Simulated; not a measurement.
Two states of YbMn2Ge2

```
Ge Yb Mn
1.0
     0.00000    8.13178    0.00000
     4.06589    0.00000    0.00000
     2.03294    2.03294   -5.03732
Ge Yb Mn
4 2 4
Direct
  0.18750 0.37500 0.25000
  0.68750 0.37500 0.25000
  0.31250 0.62500 0.75000
  0.81250 0.62500 0.75000
  0.00000 0.00000 0.00000
  0.50000 0.00000 0.00000
  0.37500 0.25000 0.50000
  0.87500 0.25000 0.50000
  0.12500 0.75000 0.50000
  0.62500 0.75000 0.50000
```

The numbers come from plane-wave PAW DFT: r2SCAN, 500 eV, 3×5×5 Γ-centred k points, fermi-dirac occupations (width 0.1 eV). Nothing was relaxed.

State A: Mn7 up, Mn8 up, Mn9 down, Mn10 down (collinear spin). State B: Mn7 up, Mn8 down, Mn9 up, Mn10 down (collinear spin).

Question: Compare the two self-consistent states.

Answer: State A is lower by 57.6 meV an atom at zero smearing; in free energy at this smearing B lies +55.5 meV an atom from A.

```json
{"state": "A", "free energy (meV/atom)": "0.0", "largest moment in a small sphere (μB)": "3.17", "net moment (μB/cell)": "0.00", "gap on mesh (eV)": "metal", "pressure (GPa)": "9.2", "largest force (eV/Å)": "1.22"}
{"state": "B", "free energy (meV/atom)": "55.5", "largest moment in a small sphere (μB)": "3.11", "net moment (μB/cell)": "0.00", "gap on mesh (eV)": "metal", "pressure (GPa)": "9.1", "largest force (eV/Å)": "1.15"}
```

Origin: a known structure type with other elements, at an estimated volume, so it need not be a known compound. Caveats: the k mesh is coarse if the cell is a metal; f shells without a U or exact exchange are poorly placed.

Of two timed runs behind this (inputs of 10 atoms), the shorter took 6.6 min of wall time and the longer 7.8 min, on 2 threads (processor not recorded). The program was a development build.
